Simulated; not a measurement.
An input:

```yaml
crystal:
  lattice:
    - [-1.5704377197, 1.5704377197, 1.5704377197]
    - [1.5704377197, -1.5704377197, 1.5704377197]
    - [1.5704377197, 1.5704377197, -1.5704377197]
  atoms:
    - { symbol: Pt, position: [0.0, 0.0, 0.0] }
hamiltonian:
  xc: r2scan
  pseudopotentials:
    kind: paw
    paw:
      Pt: "pseudopotentials/Pt.paw"
basis:
  ecutwfc: 500
  fft_grid_basis: typed
kpoints:
  mp_grid: { grid: [16, 16, 16], shift: [0, 0, 0] }
magnetization:
  spin_polarized: false
scf:
  occupations: { method: fermi_dirac, width: 0.1 }
  lower_state_search: "off"
output:
  stress: true
  write_density: true
  write_potential: true
  elf: true
  volumetric_format: npy
```

Output

```
Engine: dft, x86_64-unknown-linux-gnu
Pseudopotentials: kind: paw
Pseudopotential: Pt, paw, valence charge 18, recommended cutoff 500 eV (meta_gga) 
Functional definition: r2SCAN
  parameter k0 = 0.174
  parameter k1 = 0.065
  parameter a1 = 4.9479
  exchange = r2scan_x(k0 = k0, k1 = k1, a1 = a1)
  correlation = r2scan_c
Crystal: 1 atoms, lattice volume = 15.493 Å³
Basis set: ecut = 500 eV, 381 PW (Γ), exchange–correlation on 80×80×80 points (64 copies of the dense FFT grid, shifted against one another)
Bands: 13, of which v1, the nominal top of the filled ones, is band 9 counted from 1 (8 counted from 0)
Symmetry: 48 space group operations
Space group: Im-3m (ITA 229), of the structure as read, at distance tolerance 2.5e-5 Å
k-points: 145 of 4096
Non-local potential: Pt, projectors of the file, l = 0: 3, l = 1: 2, l = 2: 2, l = 3: 1
PAW form: soft (Blöchl's): semilocal exchange-correlation on the pseudo side does not see the compensation charge
PAW frozen core: Pt, regenerated for the run's functional (the file was generated under x = pbe(κ = 0.804, μ = 0.2195149727645171), c = pbe(β = 0.06672455060314922))
PAW one-centre angular grid: Pt, 590 points (default); XC on 160 Gauss nodes
Initial density: superposition of atomic densities (neutral atoms: chi_scale 0, normalization atom), corrected by the library's trained network
Initial wavefunctions: pseudopotential atomic-orbital guess
Functional: x = r2scan, c = r2scan; τ floored in thin density (d = 2e-4 eV/Å³)
SCF iter   1: F=-12536.691349 eV  HF=-12536.700438 eV  |F-HF|=9.09e-3  |Δ(HF+E_count)|=         —  Δρ=1.52e-2  dr2=3.01e-2  dr2_τ=1.70e-2  ethr=1.77e-3  ⟨swp⟩=5.0  Hψ=10796  notcnv=0
SCF iter   2: F=-12536.704328 eV  HF=-12536.704231 eV  |F-HF|=9.68e-5  |Δ(HF+E_count)|=   3.79e-3  Δρ=5.39e-3  dr2=1.52e-3  dr2_τ=1.67e-3  ethr=1.67e-4  ⟨swp⟩=2.4  Hψ=4891  notcnv=0
SCF iter   3: F=-12536.704787 eV  HF=-12536.704660 eV  |F-HF|=1.26e-4  |Δ(HF+E_count)|=   4.29e-4  Δρ=2.67e-3  dr2=3.26e-4  dr2_τ=2.57e-5  ethr=8.42e-6  ⟨swp⟩=2.5  Hψ=3585  notcnv=0
SCF iter   4: F=-12536.704818 eV  HF=-12536.704813 eV  |F-HF|=4.73e-6  |Δ(HF+E_count)|=   1.53e-4  Δρ=3.72e-4  dr2=5.96e-6  dr2_τ=2.14e-6  ethr=1.81e-6  ⟨swp⟩=2.1  Hψ=3198  notcnv=0
SCF iter   5: F=-12536.704822 eV  HF=-12536.704822 eV  |F-HF|=3.81e-7  |Δ(HF+E_count)|=   8.89e-6  Δρ=5.45e-5  dr2=1.88e-7  dr2_τ=5.98e-8  ethr=3.31e-8  ⟨swp⟩=2.2  Hψ=3126  notcnv=0
SCF iter   6: F=-12536.704823 eV  HF=-12536.704823 eV  |F-HF|=3.34e-9  |Δ(HF+E_count)|=   4.94e-7  Δρ=1.67e-5  dr2=1.14e-8  dr2_τ=2.14e-8  ethr=5.56e-10  ⟨swp⟩=9.0  Hψ=12841  notcnv=0
SCF 1 converged in 6 iterations: F = -12536.704823 eV  dr2 = 1.14e-8
SCF converged after 6 iterations
Free energy (F): -12536.704823 eV
Harris-Foulkes:  -12536.704823 eV  (|F-HF|=3.34e-9)
Internal energy: -12536.669014 eV  (E = F + TS)
E sigma→0 (E₀):  -12536.686918 eV
Entropy (-TS):   -0.035808 eV (-35.808 meV/atom)
Fermi energy:    22.143503 eV
--- Per-component energies (eV) ---
  E_band       = -158.620951
  E_kinetic    = 638.214999
  E_local      = -1502.612079  (includes V_loc(G=0)·N_el)
  E_nonlocal   = 202.378148
  E_hartree    = 558.638016
  E_xc         = -250.102668
  E_vxc        = -337.437340  (∫ρ·V_xc dr)
  E_paw        = -9480.078755  (= ΣΔE_a)
  E_vpaw       = -297.976262  (= ΣTr[D̂ρ^β])
  E_aug_tail   = 0.000161  (compensation charges beyond the density's cutoff)
  E_vtau       = 21.533342  (kinetic-family band-sum trace: ∫τ·v_τ [+ j·A + Jᵃ·Aᵃ] dr)
  E_ewald      = -2702.875343
  E_core_change = -0.231494  (= ΣΔE_core)
  E_smearing   = -0.035808  (= −TS)
  E_closure    = 0.000000  (closes the sum)
  Σ components = -12536.704823   (vs F -12536.704823, Δ=0.00e0)
--- Stress (GPa, compression-positive) ---
        0.031159      -0.000000      -0.000000
       -0.000000       0.031159       0.000000
       -0.000000       0.000000       0.031159
  P = ⅓ Tr σ = 0.0312 GPa (0.312 kbar)
--- Band table (eV; the first three rows and the last of 145) ---
  k-point 0: bands = ["-78.0736", "-31.4680", "-31.4680", "-31.4680", "12.1863", "18.3876", "18.3876", "18.3876", "20.9614", "20.9614", "40.0543", "40.0543", "40.0543"]
  k-point 1: bands = ["-78.0722", "-31.4865", "-31.4744", "-31.4679", "12.3561", "18.3213", "18.3885", "18.5241", "20.8760", "20.9657", "40.1340", "40.1948", "40.2997"]
  k-point 2: bands = ["-78.0682", "-31.5390", "-31.4928", "-31.4675", "12.8460", "18.1372", "18.3797", "18.9259", "20.6845", "20.9813", "40.2314", "40.3462", "41.0137"]
  k-point 144: bands = ["-78.0073", "-31.8213", "-31.8213", "-31.8213", "15.5986", "15.5986", "22.6919", "22.6919", "22.6919", "30.2818", "30.2818", "30.2818", "35.9168"]
```

Launched by

```sh
dft run input.yaml --threads 1 --pin off --max-ram 3584MiB --backend cpu --events-out ev --progress --plain --runs-dir out
```

On 1 thread of Intel(R) Xeon(R) Platinum 8259CL CPU @ 2.50GHz (Skylake/Cascade Lake) (shared host) this took about 9.5 s of wall time and 9.5 s of CPU time.
